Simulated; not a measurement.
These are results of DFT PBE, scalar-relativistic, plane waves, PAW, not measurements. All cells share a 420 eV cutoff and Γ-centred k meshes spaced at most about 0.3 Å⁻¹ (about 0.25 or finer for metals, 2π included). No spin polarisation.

These are static total energies at zero pressure.

Compare these two cells of TiGe8Mo3, each relaxed at this level.

A.

```
CELL_PARAMETERS angstrom
4.73156 -4.72798 0.00000
4.73156 4.72798 0.00000
-2.36398 0.00000 4.17584
ATOMIC_POSITIONS crystal
Ti 0.00000 0.00000 0.00000
Ge 0.82951 0.33151 0.32247
Ge 0.33199 0.33199 0.32320
Ge 0.33151 0.82951 0.32247
Ge 0.83006 0.83006 0.32619
Ge 0.66849 0.17049 0.67753
Ge 0.16994 0.16994 0.67381
Ge 0.17049 0.66849 0.67753
Ge 0.66801 0.66801 0.67680
Mo 0.50000 0.00000 0.00000
Mo 0.00000 0.50000 0.00000
Mo 0.50000 0.50000 0.00000
```

B.

```
CELL_PARAMETERS angstrom
4.72888 0.00000 0.00000
0.00000 4.72888 0.00000
0.00000 0.00000 8.34852
ATOMIC_POSITIONS crystal
Ti 0.00000 0.00000 0.00000
Ge 0.00000 0.00000 0.66325
Ge 0.00000 0.50000 0.16213
Ge 0.50000 0.00000 0.16213
Ge 0.50000 0.50000 0.66094
Ge 0.00000 0.00000 0.33675
Ge 0.00000 0.50000 0.83787
Ge 0.50000 0.00000 0.83787
Ge 0.50000 0.50000 0.33906
Mo 0.00000 0.50000 0.50000
Mo 0.50000 0.00000 0.50000
Mo 0.50000 0.50000 0.00000
```

**Question.** Which placement of the atoms is lower in energy, and by how much?

**Answer.** They are level within the accuracy (6 meV/atom apart, with A the lower in these runs). The two share one framework of sites and differ in which element sits where. A has space group C2/m (No. 12), 15.6 Å³/atom and no gap on its mesh; B has space group P4/mmm (No. 123), 15.6 Å³/atom and no gap. Counting Ge atoms around Mo and Ti (those within 1.25 times the shortest such distance or 1.15 times the sum of covalent radii, 1.27 where that leaves under three), A and B both have Ti 10, Mo 10. In A, Ti is surrounded by 10 Ge at 2.73–2.81 Å and 4 Mo at 3.34 Å; around Ge on a site of symmetry 1 lie 5 Ge at 2.69–2.79 Å, 4 Mo at 2.71–2.83 Å, 1 Ti at 2.73 Å and 4 Ge at 3.33–3.36 Å; around Mo on a site of symmetry -1 lie 10 Ge at 2.72–2.83 Å, 2 Mo at 3.34 Å and 2 Ti at 3.34 Å; 3 more sites not described. In B, Ti has 10 Ge at 2.72–2.81 Å and 4 Mo at 3.34 Å; around Ge on a site of symmetry 4mm lie 5 Ge at 2.73–2.78 Å, 4 Mo at 2.73 Å, 1 Ti at 2.81 Å and 4 Ge at 3.34 Å; around Mo on a site of symmetry mmm lie 10 Ge at 2.72–2.82 Å and 4 Mo at 3.34 Å; 3 more sites not described. Both come from invented guesses. Shaken at random and relaxed again, A came back.

The k mesh leaves some 4 meV/atom of noise in the energy of each metallic cell. Cells without such a test can be saddle points.
